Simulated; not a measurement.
AlGa3Sb4, ordered on the zincblende lattice with 8 atoms a cell, 8 atoms and 102 valence electrons in a cell of about 232 Å³, was run 7 times, each time on 4 threads of Intel(R) Xeon(R) 6975P-C (Granite Rapids) (shared host).

| run | k mesh | irreducible k | cutoff (eV) | plane waves | bands | SCF iterations | wall time | peak host memory (GiB) |
| --- | --- | --- | --- | --- | --- | --- | --- | --- |
| relaxation, PBE | 6×6×6 | 30 | 420 | 4725 | 62 | 36 | 25 s | 0.93 |
| relaxation, r2SCAN | 6×6×6 | 30 | 500 | 5895 | 62 | 34 | 51 s | 1.8 |
| bands, PBE | 6×6×6 | 30 | 420 | 4565 | 57 | 7 | 11 s | 1.1 |
| single point, r2SCAN | 6×6×6 | 30 | 500 | 5895 | 57 | 8 | 12 s | 1.6 |
| single point, HSE06 | 4×4×4 | 13 | 420 | 4565 | 57 | 18 | 2.6 min | 5 |
| single point, PBE+SOC | 6×6×6 | 30 | 420 | 4565 | 114 | 9 | 48 s | 3.1 |
| single point, PBE0 | 4×4×4 | 13 | 420 | 4565 | 57 | 22 | 2.7 min | 5 |

The slowest run (single point, PBE0) took about 15 times as long as the quickest (bands, PBE).

Only the levels marked +SOC include spin-orbit coupling.

Small gaps with spin-orbit coupling can be splittings of inverted bands, not the fundamental gap; semilocal functionals often invert bands that the real crystal keeps in order.
